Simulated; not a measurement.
# GaSb (zincblende): gap against strain (xy shear, engineering strain (angle))

Zincblende GaSb, relaxed with r2SCAN in a plane-wave code, then strained (xy shear, engineering strain (angle); angles, axes as in the cell below) with the atoms relaxed again within the symmetry that is left. The symmetry is F-43m (No. 216, cubic); conventional cell a = 6.132 Å, 28.82 Å³ an atom. Around Ga lie 4 Sb at 2.66 Å; around Sb lie 4 Ga at 2.66 Å. No spin polarisation and no zero-point or thermal motion.

```xyz
2
Lattice="0.0000 3.0659 3.0659 3.0659 0.0000 3.0659 3.0659 3.0659 0.0000" Properties=species:S:1:pos:R:3 pbc="T T T"
Ga    0.0000    0.0000    0.0000
Sb    1.5329    1.5329    1.5329
```

Gaps are the least over each mesh (r2SCAN 8×8×8, HSE06 6×6×6 when unstrained) and the special points, which keep their unstrained names; stress is the change from the unstrained cell, compression positive.

| strain (%) | gap, r2SCAN (eV) | gap, HSE06 (eV) | edges, HSE06 | xy stress, r2SCAN (GPa) | energy rise, r2SCAN (meV/atom) |
| --- | --- | --- | --- | --- | --- |
| -4.98 | 0.192 | 0.529 | Γ | +2.19 | 9.7 |
| -2.65 | 0.305 | 0.656 | Γ | +1.16 | 2.7 |
| 0.0 | 0.414 | 0.772 | Γ | 0.00 | 0.0 |
| +1.5 | 0.354 | 0.710 | Γ | -0.66 | 0.9 |
| +2.3 | 0.320 | 0.673 | Γ | -1.01 | 2.1 |
| +2.5 | 0.311 | 0.663 | Γ | -1.10 | 2.4 |

No spin-orbit coupling is included; it can move band edges with weight on the heavy atoms by tenths of an eV.

The meshes of the hybrids are coarse, so their gaps aren't converged to the digits shown.

Wall time of the runs with 2 atoms in the input: r2SCAN single point (6 runs), 2.6 to 13 s each; HSE06 single point (6 runs), 36 s to 2.3 min each. They ran on 2 to 4 threads of Arm Neoverse V2 (where recorded). The times give a sense of scale, and aren't a controlled comparison. Some hosts were shared, so the times are rough. The program was a development build.
